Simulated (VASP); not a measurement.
Crystal: AlP.

```
Al P
1.0
     0.00000    2.38375    2.38375
     2.38375    0.00000    2.38375
     2.38375    2.38375    0.00000
Al P
1 1
Direct
  0.00000 0.00000 0.00000
  0.50000 0.50000 0.50000
```

The cell was built by a generator and needn't be a form met in nature.

* Program: VASP 6.6.1
* Task: relaxation of cell and atoms
* Functional: PBE
* Potentials or basis: VASP PAW PBE potentials, release 64 (Al, P)
* Cutoff: 600 eV
* k mesh: 8 × 8 × 8
* Occupations: fermi-dirac, width 0.02 eV
* Spin: no spin polarisation

At the start: pressure 27.8 GPa; volume 13.55 Å³/atom.

Task: How do energy, volume and symmetry change on relaxing?

Result: Over 19 steps the energy falls by 203.2 meV/atom and the volume is 16.28 Å³/atom (+20.2 %); space group Fm-3m (No. 225, to 0.05 Å).

The path:
| step | energy change (eV) | largest force (eV/Å) | pressure (GPa) | volume (Å³) |
| --- | --- | --- | --- | --- |
| 1 | 0.0000 | 0.0000 | 27.83 | 27.09 |
| 2 | -0.2261 | 0.0000 | -10.56 | 37.40 |
| 3 | -0.4064 | 0.0000 | -0.15 | 32.62 |
| 4 | -0.4064 | 0.0000 | 0.23 | 32.50 |
| 5 | -0.4064 | 0.0000 | 0.22 | 32.50 |
| 6 | -0.4064 | 0.0000 | 0.22 | 32.50 |
| 7 | -0.4064 | 0.0000 | 0.21 | 32.50 |
| 8 | -0.4064 | 0.0000 | 0.21 | 32.50 |
| 9 | -0.4064 | 0.0000 | 0.21 | 32.50 |
| 10 | -0.4064 | 0.0000 | 0.21 | 32.50 |
| 11 | -0.4064 | 0.0000 | 0.21 | 32.50 |
| 12 | -0.4064 | 0.0000 | 0.21 | 32.50 |
| 13 | -0.4064 | 0.0000 | 0.21 | 32.50 |
| 14 | -0.4064 | 0.0000 | 0.20 | 32.51 |
| 15 | -0.4064 | 0.0000 | 0.18 | 32.51 |
| 16 | -0.4064 | 0.0000 | 0.14 | 32.53 |
| 17 | -0.4064 | 0.0000 | 0.06 | 32.55 |
| 18 | -0.4064 | 0.0000 | -0.09 | 32.60 |
| 19 | -0.4064 | 0.0000 | 0.00 | 32.57 |

Final structure:
```xyz
2
Lattice="0.0000 2.5347 2.5347 2.5347 0.0000 2.5347 2.5347 2.5347 0.0000" Properties=species:S:1:pos:R:3 pbc="T T T"
Al    0.0000    0.0000    0.0000
P     2.5347    2.5347    2.5347
```

Caveat: the volume moved by over 15 % at a fixed basis, so the end points are rough.

Cost: the PBE cell relaxation behind this (2 atoms in its input) needed 26 s of wall time on one MPI rank of Intel Xeon 6975P-C (Granite Rapids). Command: `mpirun -np 1 vasp_std > vasp.out`. The host was shared, so the time is rough.
